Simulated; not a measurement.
**Transmission past a defect: Mo wire along [100], 5 atoms a period, Ti in place of one Mo**

Aim: how much does this defect scatter, and at which energies?

Calculated with an electronic-structure code; DFT PBE, plane waves, PAW; relaxation of a wire's period, in the first sound run; inputs show where later runs differ.

## 1. The structure

The cell holds 5 atoms: 5 Mo. Cell: a = 9.960 Å, b = 9.960 Å, c = 3.160 Å, α = 90.0°, β = 90.0°, γ = 90.0°. Vacuum lies along a and b. The structure's axis is c.

## 2. Relaxation of atoms and period

Band widths follow the bond lengths, so the wire is relaxed first. The atoms and the third cell vector are free; the box across stays fixed as vacuum. A Fermi-Dirac smearing is set since the result may be a metal. The pressure printed is a third of the stress's trace over the whole box, vacuum included; only the stress along the axis is relaxed.

input.yaml

```yaml
crystal:
  lattice:
    - [9.96, 0.0, 0.0]
    - [0.0, 9.96, 0.0]
    - [0.0, 0.0, 3.16]
  atoms:
    - { symbol: Mo, position: [0.5, 0.5, 0.0] }
    - { symbol: Mo, position: [0.341365462, 0.341365462, 0.5] }
    - { symbol: Mo, position: [0.341365462, 0.658634538, 0.5] }
    - { symbol: Mo, position: [0.658634538, 0.341365462, 0.5] }
    - { symbol: Mo, position: [0.658634538, 0.658634538, 0.5] }
kpoints:
  mp_grid: { grid: [1, 1, 26] }
scf:
  occupations: { method: fermi_dirac, width: 0.05 }
hamiltonian:
  xc: pbe
relax:
  cell: { fix: [a, b, alpha, beta, gamma] }
  max_steps: 60
```

On the command line:

```console
$ dft run input.yaml --threads 16 --pin off --max-ram 61440MiB --backend cuda --events-out ev --progress --plain --runs-dir out --max-vram 78GiB
```

Numbers of over 12 decimals in the logs are rounded to 6 here.

Output:

```text
Engine: dft, aarch64-unknown-linux-gnu
Pseudopotentials: kind: paw
Pseudopotential: Mo, paw, valence charge 14, recommended cutoff 420 eV (normal), Mo.paw
Functional definition: PBE
  parameter kappa = 0.804
  parameter beta = 0.066725
  exchange = pbe_x(kappa = kappa, mu = beta*pi^2/3)
  correlation = pbe_c(beta = beta)
device memory: the entry about to start is reckoned to put 12.0 GiB on a device that reports 151.9 GiB free (of which the cap on the GPU budget leaves the run 78.0 GiB)
GPU FFT provider: cuFFT
GPU libraries: cuBLAS 13.8.1, cuFFT 12.4.0, cuSOLVER 12.3.2
GPU matrix products: emulated (plane waves: as basis.precision tells), large ones in fixed point in workspaces of 1.00 GiB
Crystal: 5 atoms, lattice volume = 313.477 Å³
Basis set: ecut = 420 eV, 6175 PW (Γ), exchange–correlation on 144×144×48 points (8 copies of the dense FFT grid, shifted against one another)
Bands: 42, of which v1, the nominal top of the filled ones, is band 35 counted from 1 (34 counted from 0)
Symmetry: 16 space group operations
Space group: P4/mmm (ITA 123), of the structure as read, at distance tolerance 6.8e-5 Å
k-points: 14 of 26
Non-local potential: Mo, projectors of the file, l = 0: 3, l = 1: 2, l = 2: 2, l = 3: 1
PAW form: soft (Blöchl's): semilocal exchange-correlation on the pseudo side does not see the compensation charge
PAW one-centre angular grid: Mo, 590 points (default); XC on 64 Gauss nodes
Initial density: superposition of atomic densities (neutral atoms: chi_scale 0, normalization atom), corrected by the library's trained network
Initial wavefunctions: pseudopotential atomic-orbital guess
GPU buffer pool allocated for 124416 grid points (all kernels)
GPU transforms: local potential and band sums: pruned to the plane-wave sphere, on 72×72×24
Functional: x = pbe(κ = 0.804, μ = 0.219515), c = pbe(β = 0.066725)
SCF iter   1: F=—  HF=-24764.697468 eV  |F-HF|=—  |Δ(HF+E_count)|=         —  Δρ=1.00e-2  dr2=6.42e-1  ethr=1.77e-3  ⟨swp⟩=6.9  Hψ=2213  notcnv=0
preconditioner: auto → LDOS  [metal: Δε(μ)=0.016 eV  Ē_g=2.309 eV  σ=0.050 eV  W_gap=0.08  n_scr=46 (ndim 8)  ℏωp=11.5 eV  f_vac=0.500  D(μ)=10.44/eV (n_scr^D=86)  β→1.0]
SCF iter   2: F=—  HF=-24764.667404 eV  |F-HF|=—  |Δ(HF+E_count)|=   3.01e-2  Δρ=6.95e-3  dr2=3.94e-1  ethr=9.18e-4  ⟨swp⟩=3.0  Hψ=1037  notcnv=0
SCF iter   3: F=—  HF=-24764.631677 eV  |F-HF|=—  |Δ(HF+E_count)|=   3.57e-2  Δρ=1.47e-3  dr2=1.65e-2  ethr=5.63e-4  ⟨swp⟩=2.2  Hψ=897  notcnv=0
SCF iter   4: F=—  HF=-24764.630587 eV  |F-HF|=—  |Δ(HF+E_count)|=   1.09e-3  Δρ=3.82e-4  dr2=5.31e-4  ethr=2.35e-5  ⟨swp⟩=2.1  Hψ=826  notcnv=0
SCF iter   5: F=—  HF=-24764.630606 eV  |F-HF|=—  |Δ(HF+E_count)|=   1.94e-5  Δρ=1.60e-4  dr2=9.16e-5  ethr=7.59e-7  ⟨swp⟩=2.6  Hψ=1166  notcnv=0
SCF iter   6: F=—  HF=-24764.631060 eV  |F-HF|=—  |Δ(HF+E_count)|=   4.54e-4  Δρ=3.51e-5  dr2=2.50e-6  ethr=1.31e-7  ⟨swp⟩=2.0  Hψ=806  notcnv=0
SCF iter   7: F=—  HF=-24764.631064 eV  |F-HF|=—  |Δ(HF+E_count)|=   4.00e-6  Δρ=9.24e-6  dr2=1.75e-7  ethr=3.57e-9  ⟨swp⟩=2.2  Hψ=822  notcnv=0
SCF iter   8: F=-24764.631064 eV  HF=-24764.631064 eV  |F-HF|=1.32e-8  |Δ(HF+E_count)|=   6.12e-7  Δρ=3.74e-6  dr2=4.12e-8  ethr=1.43e-10  ⟨swp⟩=5.4  Hψ=2111  notcnv=0
SCF 1 converged in 8 iterations: F = -24764.631064 eV  dr2 = 4.12e-8
  greatest PAW one-centre occupation: 0.998 electrons in one spin orbital (limit 2), on the Mo atom at site 3 (counted from 0), in its partial waves of l = 0
relax step   1: F+E_penalty+E_count = -24764.63106419 eV  Δ(F+E_penalty+E_count) = +0.000e0 eV  max|allowed force component| = 2.547e0 eV/Å  Δτ_max = 0.0000 Å  P = -8.849 GPa  Ω = 313.477 Å³  fix = [a, b, alpha, beta, gamma]  reactions: a -8.367, b -8.367 GPa  (8 SCF iters, dr2 threshold 1.00e-7 eV, accepted)
device memory: the entry about to start is reckoned to put 12.0 GiB (of the 12.0 GiB reckoned in all, the device holds 0.1 GiB already) on a device that reports 151.8 GiB free (of which the cap on the GPU budget leaves the run 77.9 GiB)
GPU FFT provider: cuFFT
GPU libraries: cuBLAS 13.8.1, cuFFT 12.4.0, cuSOLVER 12.3.2
GPU matrix products: emulated (plane waves: as basis.precision tells), large ones in fixed point in workspaces of 1.00 GiB
Crystal: 5 atoms, lattice volume = 306.189 Å³
Basis set: ecut = 420 eV, 6015 PW (Γ), exchange–correlation on 144×144×48 points (8 copies of the dense FFT grid, shifted against one another)
Initial density: handed on by an earlier stage of this run
Initial wavefunctions: those handed on with the density
GPU buffer pool allocated for 124416 grid points (all kernels)
GPU transforms: local potential and band sums: pruned to the plane-wave sphere, on 72×72×24
SCF iter   1: F=—  HF=-24767.511869 eV  |F-HF|=—  |Δ(HF+E_count)|=         —  Δρ=2.50e-2  dr2=3.72e0  ethr=3.10e-3  ⟨swp⟩=10.3  Hψ=2571  notcnv=0
preconditioner: auto → LDOS  [metal: Δε(μ)=0.088 eV  Ē_g=2.988 eV  σ=0.050 eV  W_gap=0.40  n_scr=46 (ndim 8)  ℏωp=11.6 eV  f_vac=0.540  D(μ)=6.64/eV (n_scr^D=28)  β→1.0]
SCF iter   2: F=—  HF=-24767.178734 eV  |F-HF|=—  |Δ(HF+E_count)|=   3.33e-1  Δρ=9.66e-3  dr2=2.62e-1  ethr=3.10e-3  ⟨swp⟩=2.4  Hψ=997  notcnv=0
SCF iter   3: F=—  HF=-24767.166079 eV  |F-HF|=—  |Δ(HF+E_count)|=   1.27e-2  Δρ=2.19e-3  dr2=2.31e-2  ethr=3.74e-4  ⟨swp⟩=2.4  Hψ=985  notcnv=0
SCF iter   4: F=—  HF=-24767.163530 eV  |F-HF|=—  |Δ(HF+E_count)|=   2.55e-3  Δρ=3.52e-4  dr2=6.61e-4  ethr=3.30e-5  ⟨swp⟩=2.1  Hψ=906  notcnv=0
SCF iter   5: F=—  HF=-24767.163429 eV  |F-HF|=—  |Δ(HF+E_count)|=   1.00e-4  Δρ=1.21e-4  dr2=8.31e-5  ethr=9.45e-7  ⟨swp⟩=2.6  Hψ=1132  notcnv=0
SCF iter   6: F=—  HF=-24767.163883 eV  |F-HF|=—  |Δ(HF+E_count)|=   4.53e-4  Δρ=4.52e-5  dr2=1.24e-5  ethr=1.19e-7  ⟨swp⟩=2.1  Hψ=961  notcnv=0
SCF iter   7: F=—  HF=-24767.163884 eV  |F-HF|=—  |Δ(HF+E_count)|=   1.45e-6  Δρ=1.72e-5  dr2=1.13e-6  ethr=1.77e-8  ⟨swp⟩=2.4  Hψ=1024  notcnv=0
SCF iter   8: F=-24767.163885 eV  HF=-24767.163885 eV  |F-HF|=5.31e-8  |Δ(HF+E_count)|=   4.69e-7  Δρ=4.31e-6  dr2=4.19e-8  ethr=7.14e-10  ⟨swp⟩=5.3  Hψ=2187  notcnv=0
SCF 2 converged in 8 iterations: F = -24767.163885 eV  dr2 = 4.19e-8
  greatest PAW one-centre occupation: 0.998 electrons in one spin orbital (limit 2), on the Mo atom at site 0 (counted from 0), in its partial waves of l = 0
[...]
relax step   5: F+E_penalty+E_count = -24767.89848953 eV  Δ(F+E_penalty+E_count) = -1.043e-1 eV  max|allowed force component| = 5.158e-2 eV/Å  Δτ_max = 0.0402 Å  P = +0.144 GPa  Ω = 329.791 Å³  energy of the carried Pulay correction = -9.199e-4 eV  fix = [a, b, alpha, beta, gamma]  reactions: a -0.181, b -0.181 GPa  (7 SCF iters, dr2 threshold 5.00e-7 eV, accepted)
relax step   6: F+E_penalty+E_count = -24767.93953640 eV  Δ(F+E_penalty+E_count) = -4.105e-2 eV  max|allowed force component| = 4.051e-2 eV/Å  Δτ_max = 0.0369 Å  P = +0.178 GPa  Ω = 341.114 Å³  energy of the carried Pulay correction = -1.531e-3 eV  fix = [a, b, alpha, beta, gamma]  reactions: a +0.054, b +0.054 GPa  (7 SCF iters, dr2 threshold 5.00e-7 eV, accepted)
relax step   7: F+E_penalty+E_count = -24767.94802429 eV  Δ(F+E_penalty+E_count) = -8.488e-3 eV  max|allowed force component| = 7.299e-3 eV/Å  Δτ_max = 0.0149 Å  P = +0.034 GPa  Ω = 347.151 Å³  energy of the carried Pulay correction = -1.849e-3 eV  fix = [a, b, alpha, beta, gamma]  reactions: a -0.028, b -0.028 GPa  (7 SCF iters, dr2 threshold 4.54e-7 eV, accepted)
relax step   8: F+E_penalty+E_count = -24767.94978657 eV  Δ(F+E_penalty+E_count) = -1.762e-3 eV  max|allowed force component| = 6.743e-3 eV/Å  Δτ_max = 0.0121 Å  P = -0.017 GPa  Ω = 351.659 Å³  energy of the carried Pulay correction = -2.082e-3 eV  fix = [a, b, alpha, beta, gamma]  reactions: a -0.032, b -0.032 GPa  (8 SCF iters, dr2 threshold 6.17e-8 eV, accepted)
relax step   9: F+E_penalty+E_count = -24767.95553047 eV  Δ(F+E_penalty+E_count) = -5.744e-3 eV  max|allowed force component| = 6.271e-3 eV/Å  Δτ_max = 0.0000 Å  P = +0.008 GPa  Ω = 351.659 Å³  fix = [a, b, alpha, beta, gamma]  reactions: a -0.026, b -0.026 GPa  stress off target by 7.72e-2 GPa on what of the cell is left free  SCF on the basis re-selected at this cell (its energy is not comparable with the rows above)  (9 SCF iters)
relax step  10: F+E_penalty+E_count = -24767.95576170 eV  Δ(F+E_penalty+E_count) = -2.312e-4 eV  max|allowed force component| = 5.279e-3 eV/Å  Δτ_max = 0.0048 Å  P = -0.016 GPa  Ω = 353.588 Å³  energy of the carried Pulay correction = -1.409e-4 eV  fix = [a, b, alpha, beta, gamma]  reactions: a -0.028, b -0.028 GPa  (7 SCF iters, dr2 threshold 1.49e-8 eV, accepted)
device memory: the entry about to start is reckoned to put 12.1 GiB on a device that reports 151.4 GiB free (of which the cap on the GPU budget leaves the run 78.0 GiB)
GPU FFT provider: cuFFT
GPU libraries: cuBLAS 13.8.1, cuFFT 12.4.0, cuSOLVER 12.3.2
GPU matrix products: emulated (plane waves: as basis.precision tells), large ones in fixed point in workspaces of 1.00 GiB
GPU buffer pool allocated for 124416 grid points (all kernels)
GPU transforms: local potential and band sums: pruned to the plane-wave sphere, on 72×72×24
iter 1 solved again at ethr=3.42e-7 eV; its pass at ethr=3.10e-3 eV (dr2=2.40e-4 eV) is discarded
SCF iter   1: F=—  HF=-24767.954650 eV  |F-HF|=—  |Δ(HF+E_count)|=         —  Δρ=2.76e-5  dr2=9.89e-7  ethr=3.42e-7  ⟨swp⟩=4.0  Hψ=4111  notcnv=0
preconditioner: auto → LDOS  [insulator: Δε(μ)=0.136 eV  Ē_g=3.096 eV  σ=0.050 eV  W_gap=0.54  n_scr=54 (ndim 8)  ℏωp=10.8 eV  f_vac=0.586  D(μ)=5.26/eV (n_scr^D=20)  ε∞_Penn≈13.2  β→1.0]
SCF iter   2: F=—  HF=-24767.955884 eV  |F-HF|=—  |Δ(HF+E_count)|=   1.23e-3  Δρ=8.64e-6  dr2=1.67e-6  ethr=1.41e-9  ⟨swp⟩=4.1  Hψ=1351  notcnv=0
SCF iter   3: F=—  HF=-24767.955883 eV  |F-HF|=—  |Δ(HF+E_count)|=   1.56e-7  Δρ=3.68e-6  dr2=1.91e-7  ethr=1.41e-9  ⟨swp⟩=2.0  Hψ=798  notcnv=0
SCF iter   4: F=—  HF=-24767.955879 eV  |F-HF|=—  |Δ(HF+E_count)|=   4.56e-6  Δρ=2.43e-6  dr2=1.28e-7  ethr=2.73e-10  ⟨swp⟩=2.0  Hψ=763  notcnv=0
SCF iter   5: F=—  HF=-24767.955883 eV  |F-HF|=—  |Δ(HF+E_count)|=   4.37e-6  Δρ=1.86e-6  dr2=2.67e-8  ethr=1.82e-10  ⟨swp⟩=2.0  Hψ=803  notcnv=0
SCF iter   6: F=—  HF=-24767.955883 eV  |F-HF|=—  |Δ(HF+E_count)|=   1.66e-7  Δρ=3.74e-7  dr2=1.40e-9  ethr=3.81e-11  ⟨swp⟩=2.0  Hψ=805  notcnv=0
SCF iter   7: F=—  HF=-24767.955883 eV  |F-HF|=—  |Δ(HF+E_count)|=   4.08e-8  Δρ=9.94e-8  dr2=1.08e-10  ethr=2.00e-12  ⟨swp⟩=2.0  Hψ=808  notcnv=0
SCF iter   8: F=-24767.955883 eV  HF=-24767.955883 eV  |F-HF|=2.55e-11  |Δ(HF+E_count)|=  4.00e-11  Δρ=1.94e-8  dr2=1.90e-12  ethr=1.00e-12  ⟨swp⟩=6.9  Hψ=2221  notcnv=0
SCF 11 converged in 8 iterations: F = -24767.955883 eV  dr2 = 1.90e-12
relax step  11: F+E_penalty+E_count = -24767.95588344 eV  Δ(F+E_penalty+E_count) = -1.217e-4 eV  max|allowed force component| = 5.257e-3 eV/Å  Δτ_max = 0.0000 Å  P = -0.016 GPa  Ω = 353.588 Å³  fix = [a, b, alpha, beta, gamma]  reactions: a -0.028, b -0.028 GPa  stress off target by 8.68e-3 GPa on what of the cell is left free  SCF on the basis re-selected at this cell (its energy is not comparable with the rows above)  (8 SCF iters)
basis re-selected at this cell: Δ(F+E_penalty+E_count) = -1.217e-4 eV, ΔP = -0.000 GPa vs the last step (what re-selecting the basis moved, of the pressure what is left beyond the Pulay correction that the steps carried, after the strain that the cell walked since its last selection, with what the two solves' SCF thresholds leave and, on support functions, any second-order correction that the steps lacked; it is no m [...]
SCF converged after 8 iterations
Free energy (F): -24767.955883 eV
Harris-Foulkes:  -24767.955883 eV  (|F-HF|=2.55e-11)
Internal energy: -24767.906193 eV  (E = F + TS)
E sigma→0 (E₀):  -24767.931038 eV
Entropy (-TS):   -0.049690 eV (-9.938 meV/atom)
Fermi energy:    2.148406 eV
--- Per-component energies (eV) ---
  E_band       = -1560.386582
  E_kinetic    = 2206.378758
  E_local      = -22528.408286  (includes V_loc(G=0)·N_el)
  E_nonlocal   = 731.874937
  E_hartree    = 9944.617132
  E_xc         = -907.579832
  E_vxc        = -1131.339268  (∫ρ·V_xc dr)
  E_paw        = -16012.177930  (= ΣΔE_a)
  E_vpaw       = -728.127039  (= ΣTr[D̂ρ^β])
  E_aug_tail   = 0.000209  (compensation charges beyond the density's cutoff)
  E_ewald      = 1797.388818
  E_smearing   = -0.049690  (= −TS)
  E_closure    = -0.000000  (closes the sum)
  Σ components = -24767.955883   (vs F -24767.955883, Δ=0.00e0)
--- Forces (eV/Å), atoms counted from 1 ---
  atom   1  Mo     0.00000000     0.00000000     0.00000000
  atom   2  Mo    -0.00525750    -0.00525750     0.00000000
  atom   3  Mo    -0.00525750     0.00525750     0.00000000
  atom   4  Mo     0.00525750    -0.00525750     0.00000000
  atom   5  Mo     0.00525750     0.00525750     0.00000000
  max |Σ_I F_I| component: 3.47e-18 eV/Å
--- Stress (GPa, compression-positive) ---
       -0.028275       0.000000       0.000000
        0.000000      -0.028275       0.000000
        0.000000       0.000000       0.008677
  P = ⅓ Tr σ = -0.0160 GPa (-0.160 kbar)
--- Band table (eV; the first three rows and the last of 14) ---
  k-point 0: bands = [... 31 lower, 1.0722, 1.2990, 1.9180, 1.9180, 1.9827, 2.8647, 2.8647, 2.9881, ... 3 higher]
  k-point 1: bands = [... 31 lower, 1.0451, 1.1792, 1.9266, 1.9266, 2.1199, 2.8671, 2.8671, 2.9654, ... 3 higher]
  k-point 2: bands = [... 31 lower, 0.9501, 0.9707, 1.9511, 1.9511, 2.4020, 2.8735, 2.8735, 2.8912, ... 3 higher]
  k-point 13: bands = [... 31 lower, 1.5403, 1.5403, 1.9628, 1.9628, 2.7310, 2.7310, 3.0133, 3.6718, ... 3 higher]
--- Relaxed structure (9 steps of the walk, 9 accepted, 2 SCFs on fresh bases) ---
  F+E_penalty+E_count = -24767.95588344 eV   max|allowed force component| = 5.257e-3 eV/Å   (the final SCF, on the basis selected at the relaxed cell)
  cell:  # Å, volume = 353.5877 Å³
    - [9.96, 0.0, 0.0]
    - [0.0, 9.96, 0.0]
    - [0.0, 0.0, 3.564335]
  atoms:
    - { symbol: Mo, position: [0.500000, 0.500000, 0.0] }
    - { symbol: Mo, position: [0.373188, 0.373188, 0.500000] }
    - { symbol: Mo, position: [0.373188, 0.626812, 0.500000] }
    - { symbol: Mo, position: [0.626812, 0.373188, 0.500000] }
    - { symbol: Mo, position: [0.626812, 0.626812, 0.500000] }
```

Run time: 5.4 s. Hardware: 1 × NVIDIA GB200 with 16 threads of Arm Neoverse V2, shared host; peak memory 1.1 GiB; 25 s of CPU time.

The steps of the relaxation:

```tsv
step	energy less that of the first step (eV)	largest force component (eV/Å)	pressure (GPa)	volume (Å³)
1	0.0000	2.5474	-8.85	313.48
2	-2.5328	1.3188	-3.47	306.19
3	-2.8885	1.0764	3.78	311.22
4	-3.1631	0.1558	0.16	318.33
5	-3.2674	0.0516	0.14	329.79
6	-3.3085	0.0405	0.18	341.11
7	-3.3170	0.0073	0.03	347.15
8	-3.3187	0.0067	-0.02	351.66
9*	-3.3245	0.0063	0.01	351.66
10	-3.3247	0.0053	-0.02	353.59
11*	-3.3248	0.0053	-0.02	353.59
```

Relaxation steps marked * repeat the geometry before them on a plane-wave basis chosen anew for their cell, so energy and pressure can jump there.

The run keeps the 16 symmetry operations that it works with, so distortions that break them were not tested.

```tsv
cell as run	before	after	change
c (Å)	3.160	3.564	+12.8 %
```

The atoms that moved most (Å, along periodic axes as changes of fractional coordinates times the final cell, across vacuum about the mean position):

```tsv
atom	dx	dy	dz	length
Mo5	-0.317	-0.317	0.000	0.448
Mo4	-0.317	0.317	0.000	0.448
Mo3	0.317	-0.317	0.000	0.448
Mo2	0.317	0.317	0.000	0.448
```

Final coordinates:

```cif
data_structure
_symmetry_space_group_name_H-M 'P 1'
_symmetry_Int_Tables_number 1
_cell_length_a 9.9600
_cell_length_b 9.9600
_cell_length_c 3.5643
_cell_angle_alpha 90.000
_cell_angle_beta 90.000
_cell_angle_gamma 90.000
_cell_volume 353.59
loop_
_atom_site_label
_atom_site_type_symbol
_atom_site_fract_x
_atom_site_fract_y
_atom_site_fract_z
_atom_site_occupancy
Mo1 Mo 0.50000 0.50000 0.00000 1
Mo2 Mo 0.37319 0.37319 0.50000 1
Mo3 Mo 0.37319 0.62681 0.50000 1
Mo4 Mo 0.62681 0.37319 0.50000 1
Mo5 Mo 0.62681 0.62681 0.50000 1
```

This step gave:

```yaml
energy_at_zero_smearing: -24767.9310 eV
cell_length_along_the_wire: 3.564 Å
```

The cell's length comes to 3.564 Å with spin left out. That is +13 % against the start, more than a small adjustment.

The cell grew by 12.8 % in its periodic edges. From the first step to the last the energy fell by 3.325 eV, across changes of basis, and the largest move was 0.45 Å (Mo5 and 3 other atoms alike).

(Continued in part 2 of 4.)

[Logs are printed without paths, hosts, clocks, repeated set-up lines and the standing remarks that a program may print on its own settings, such as how far it seeks lower states.]

[Hosts, paths, dates, database ids (printed as entryN), source tags and the programs' standing remarks are cut or masked in the printed files.]
